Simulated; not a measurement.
input.yaml

```yaml
crystal:
  lattice:
    - [3.1264265076, 0.0, 0.0]
    - [-1.5632132538, 2.7075647787, 0.0]
    - [0.0, 0.0, 10.2109089739]
  atoms:
    - { symbol: Li, position: [0.0, 0.0, 0.0] }
    - { symbol: Li, position: [0.0, 0.0, 0.5] }
    - { symbol: Li, position: [0.3333333333, 0.6666666667, 0.25] }
    - { symbol: Li, position: [0.6666666667, 0.3333333333, 0.75] }
hamiltonian:
  xc: rpbe
  pseudopotentials:
    kind: paw
    paw:
      Li: "pseudopotentials/Li.paw"
basis:
  ecutwfc: 420
  fft_grid_basis: typed
kpoints:
  mp_grid: { grid: [12, 12, 3], shift: [0, 0, 0] }
magnetization:
  spin_polarized: false
scf:
  occupations: { method: fermi_dirac, width: 0.1 }
relax:
  max_steps: 60
  f_tol: 0.01
  cell: {}
```

and its output:

```
Engine: dft, aarch64-unknown-linux-gnu
Pseudopotentials: kind: paw
Pseudopotential: Li, paw, valence charge 3, recommended cutoff 420 eV (normal) 
Functional definition: RPBE
  parameter kappa = 0.804
  parameter beta = 0.06672455060314922
  exchange = rpbe_x(kappa = kappa, mu = beta*pi^2/3)
  correlation = pbe_c(beta = beta)
Crystal: 4 atoms, lattice volume = 86.435 Å³
Basis set: ecut = 420 eV, 1655 PW (Γ), exchange–correlation on 48×48×144 points (8 copies of the dense FFT grid, shifted against one another)
Bands: 10, of which v1, the nominal top of the filled ones, is band 6 counted from 1 (5 counted from 0)
Symmetry: 24 space group operations
Space group: P63/mmc (ITA 194), of the structure as read, at distance tolerance 4.4e-5 Å
k-points: 38 of 432
Non-local potential: Li, projectors of the file, l = 0: 3, l = 1: 2, l = 2: 1
PAW form: soft (Blöchl's): semilocal exchange-correlation on the pseudo side does not see the compensation charge
PAW one-centre angular grid: Li, 110 points (default); XC on 64 Gauss nodes
Initial density: superposition of atomic densities (neutral atoms: chi_scale 0, normalization atom), corrected by the library's trained network
Initial wavefunctions: pseudopotential atomic-orbital guess
Functional: x = rpbe, c = pbe(β = 0.06672455060314922)
SCF iter   1: F=—  HF=-821.796559 eV  |F-HF|=—  |Δ(HF+E_count)|=         —  Δρ=1.17e-3  dr2=3.54e-4  ethr=1.77e-3  ⟨swp⟩=4.2  Hψ=2114  notcnv=0
SCF iter   2: F=—  HF=-821.795247 eV  |F-HF|=—  |Δ(HF+E_count)|=   1.31e-3  Δρ=5.36e-4  dr2=8.68e-5  ethr=2.95e-6  ⟨swp⟩=2.0  Hψ=837  notcnv=0
SCF iter   3: F=—  HF=-821.795079 eV  |F-HF|=—  |Δ(HF+E_count)|=   1.68e-4  Δρ=5.48e-5  dr2=2.42e-6  ethr=7.23e-7  ⟨swp⟩=2.6  Hψ=609  notcnv=0
SCF iter   4: F=—  HF=-821.795065 eV  |F-HF|=—  |Δ(HF+E_count)|=   1.43e-5  Δρ=1.78e-5  dr2=6.85e-7  ethr=2.02e-8  ⟨swp⟩=1.8  Hψ=463  notcnv=0
iter 5 did not close the SCF: its close was put off for the readings that it lacked (scf_convergence_deferred on its scf_iter line)
SCF iter   5: F=-821.795065 eV  HF=-821.795065 eV  |F-HF|=1.42e-9  |Δ(HF+E_count)|=   2.86e-8  Δρ=9.92e-7  dr2=7.64e-10  ethr=5.70e-9  ⟨swp⟩=1.8  Hψ=430  notcnv=0
SCF iter   6: F=-821.795065 eV  HF=-821.795065 eV  |F-HF|=7.25e-11  |Δ(HF+E_count)|=   1.53e-9  Δρ=2.29e-7  dr2=3.55e-11  ethr=6.36e-12  ⟨swp⟩=1.1  Hψ=1117  notcnv=0
SCF 1 converged in 6 iterations: F = -821.795065 eV  dr2 = 3.55e-11
relax step   1: F+E_penalty+E_count = -821.79506497 eV  Δ(F+E_penalty+E_count) = +0.000e0 eV  max|allowed force component| = 9.252e-18 eV/Å  Δτ_max = 0.0000 Å  P = -0.321 GPa  Ω = 86.435 Å³  (6 SCF iters, dr2 threshold 1.00e-7 eV, accepted)
Crystal: 4 atoms, lattice volume = 85.187 Å³
Basis set: ecut = 420 eV, 1653 PW (Γ), exchange–correlation on 48×48×144 points (8 copies of the dense FFT grid, shifted against one another)
Initial density: handed on by an earlier stage of this run
Initial wavefunctions: those handed on with the density
iter 1 solved again at ethr=4.63e-8 eV; its pass at ethr=3.10e-3 eV (dr2=5.56e-6 eV) is discarded
SCF iter   1: F=—  HF=-821.796938 eV  |F-HF|=—  |Δ(HF+E_count)|=         —  Δρ=6.89e-5  dr2=5.11e-6  ethr=4.63e-8  ⟨swp⟩=2.0  Hψ=3044  notcnv=0
SCF iter   2: F=—  HF=-821.796903 eV  |F-HF|=—  |Δ(HF+E_count)|=   3.47e-5  Δρ=3.72e-5  dr2=1.43e-6  ethr=4.26e-8  ⟨swp⟩=2.8  Hψ=621  notcnv=0
SCF iter   3: F=-821.796897 eV  HF=-821.796897 eV  |F-HF|=1.22e-8  |Δ(HF+E_count)|=   6.28e-6  Δρ=2.27e-6  dr2=1.83e-9  ethr=2.63e-9  ⟨swp⟩=1.7  Hψ=1206  notcnv=0
SCF 2 converged in 3 iterations: F = -821.796897 eV  dr2 = 1.83e-9
relax step   2: F+E_penalty+E_count = -821.79689677 eV  Δ(F+E_penalty+E_count) = -1.832e-3 eV  max|allowed force component| = 1.185e-17 eV/Å  Δτ_max = 0.0000 Å  P = -0.141 GPa  Ω = 85.187 Å³  energy of the carried Pulay correction = +8.351e-6 eV  (3 SCF iters, dr2 threshold 3.16e-7 eV, accepted)
Crystal: 4 atoms, lattice volume = 84.236 Å³
iter 1 solved again at ethr=2.93e-8 eV; its pass at ethr=3.10e-3 eV (dr2=3.52e-6 eV) is discarded
SCF iter   1: F=—  HF=-821.797345 eV  |F-HF|=—  |Δ(HF+E_count)|=         —  Δρ=5.57e-5  dr2=3.27e-6  ethr=2.93e-8  ⟨swp⟩=2.0  Hψ=3022  notcnv=0
SCF iter   2: F=—  HF=-821.797323 eV  |F-HF|=—  |Δ(HF+E_count)|=   2.24e-5  Δρ=3.02e-5  dr2=9.18e-7  ethr=2.73e-8  ⟨swp⟩=2.8  Hψ=624  notcnv=0
SCF iter   3: F=-821.797319 eV  HF=-821.797319 eV  |F-HF|=7.65e-9  |Δ(HF+E_count)|=   3.54e-6  Δρ=1.83e-6  dr2=1.67e-9  ethr=5.41e-10  ⟨swp⟩=2.0  Hψ=1384  notcnv=0
SCF 3 converged in 3 iterations: F = -821.797319 eV  dr2 = 1.67e-9
relax step   3: F+E_penalty+E_count = -821.79731905 eV  Δ(F+E_penalty+E_count) = -4.223e-4 eV  max|allowed force component| = 1.272e-17 eV/Å  Δτ_max = 0.0000 Å  P = +0.004 GPa  Ω = 84.236 Å³  energy of the carried Pulay correction = +1.481e-5 eV  (3 SCF iters, dr2 threshold 6.49e-8 eV, accepted)
Initial wavefunctions: pseudopotential atomic-orbital guess (no wavefunctions were taken with the density)
iter 1 solved again at ethr=3.46e-10 eV; its pass at ethr=3.10e-3 eV (dr2=4.15e-8 eV) is discarded
SCF iter   1: F=—  HF=-821.797312 eV  |F-HF|=—  |Δ(HF+E_count)|=         —  Δρ=2.99e-6  dr2=3.44e-9  ethr=3.46e-10  ⟨swp⟩=3.1  Hψ=3417  notcnv=0
SCF iter   2: F=—  HF=-821.797302 eV  |F-HF|=—  |Δ(HF+E_count)|=   9.94e-6  Δρ=1.08e-6  dr2=1.93e-10  ethr=2.87e-11  ⟨swp⟩=2.0  Hψ=643  notcnv=0
SCF iter   3: F=—  HF=-821.797302 eV  |F-HF|=—  |Δ(HF+E_count)|=  5.66e-10  Δρ=5.55e-7  dr2=4.78e-11  ethr=1.00e-12  ⟨swp⟩=3.7  Hψ=1132  notcnv=0
SCF iter   4: F=-821.797302 eV  HF=-821.797302 eV  |F-HF|=2.16e-12  |Δ(HF+E_count)|=  2.68e-10  Δρ=5.48e-8  dr2=6.97e-12  ethr=1.00e-12  ⟨swp⟩=3.3  Hψ=1038  notcnv=0
SCF 4 converged in 4 iterations: F = -821.797302 eV  dr2 = 6.97e-12
relax step   4: F+E_penalty+E_count = -821.79730180 eV  Δ(F+E_penalty+E_count) = +1.725e-5 eV  max|allowed force component| = 1.272e-17 eV/Å  Δτ_max = 0.0000 Å  P = +0.005 GPa  Ω = 84.236 Å³  stress off target by 6.65e-3 GPa  SCF on the basis re-selected at this cell (its energy is not comparable with the rows above)  (4 SCF iters)
basis re-selected at this cell: Δ(F+E_penalty+E_count) = +1.725e-5 eV, ΔP = +0.000 GPa vs the last step (what re-selecting the basis moved, of the pressure what is left beyond the Pulay correction that the steps carried, after the strain that the cell walked since its last selection, with what the two solves' SCF thresholds leave and, on support functions, any second-order correction that the steps lacked; it is no measure of the basis error at this ecutwfc). This SCF's stress stands 6.65e-3 GPa from its target on what of the cell is left free (relax.cell.stress_tol is 5.00e-2 GPa) and its largest allowed force component is 1.27e-17 eV/Å (relax.f_tol is 1.00e-2 eV/Å): within both
SCF converged after 4 iterations
Free energy (F): -821.797302 eV
Harris-Foulkes:  -821.797302 eV  (|F-HF|=2.16e-12)
Internal energy: -821.733963 eV  (E = F + TS)
E sigma→0 (E₀):  -821.765633 eV
Entropy (-TS):   -0.063338 eV (-15.835 meV/atom)
Fermi energy:    0.931261 eV
--- Per-component energies (eV) ---
  E_band       = -367.794409
  E_kinetic    = 84.351316
  E_local      = -533.649298  (includes V_loc(G=0)·N_el)
  E_nonlocal   = -133.182981
  E_hartree    = 158.680015
  E_xc         = -40.460847
  E_vxc        = -51.673277  (∫ρ·V_xc dr)
  E_paw        = -86.385347  (= ΣΔE_a)
  E_vpaw       = -51.000235  (= ΣTr[D̂ρ^β])
  E_aug_tail   = 0.000038  (compensation charges beyond the density's cutoff)
  E_ewald      = -271.086861
  E_smearing   = -0.063338  (= −TS)
  E_closure    = 0.000000  (closes the sum)
  Σ components = -821.797302   (vs F -821.797302, Δ=0.00e0)
--- Forces (eV/Å), atoms counted from 1 ---
  atom   1  Li     0.00000000     0.00000000     0.00000000
  atom   2  Li     0.00000000     0.00000000     0.00000000
  atom   3  Li    -0.00000000     0.00000000     0.00000000
  atom   4  Li    -0.00000000    -0.00000000     0.00000000
  max |Σ_I F_I| component: 5.78e-18 eV/Å
--- Stress (GPa, compression-positive) ---
        0.006648      -0.000000       0.000000
       -0.000000       0.006648       0.000000
        0.000000       0.000000       0.000930
  P = ⅓ Tr σ = 0.0047 GPa (0.047 kbar)
--- Relaxed structure (3 steps of the walk, 3 accepted, 1 SCFs on fresh bases) ---
  F+E_penalty+E_count = -821.79730180 eV   max|allowed force component| = 1.272e-17 eV/Å   (the final SCF, on the basis selected at the relaxed cell)
  cell:  # Å, volume = 84.2363 Å³
    - [3.101833879361833, 0.0, 0.0]
    - [-1.5509169396809166, 2.6862669378465833, 0.0]
    - [0.0, 0.0, 10.109542464005898]
  atoms:
    - { symbol: Li, position: [2.1778303207730783e-35, 2.815619687691538e-35, 0.0] }
    - { symbol: Li, position: [2.315381230738478e-35, 1.0373335691495145e-35, 0.5] }
    - { symbol: Li, position: [0.33333333333333337, 0.6666666666666669, 0.25] }
    - { symbol: Li, position: [0.6666666666666667, 0.3333333333333333, 0.7500000000000001] }
```

Cost: the RPBE relaxation behind this (4 atoms in its input) took 2.6 s on 2 threads of Arm Neoverse V2. The host was shared, so the time is rough. The program was a development build.
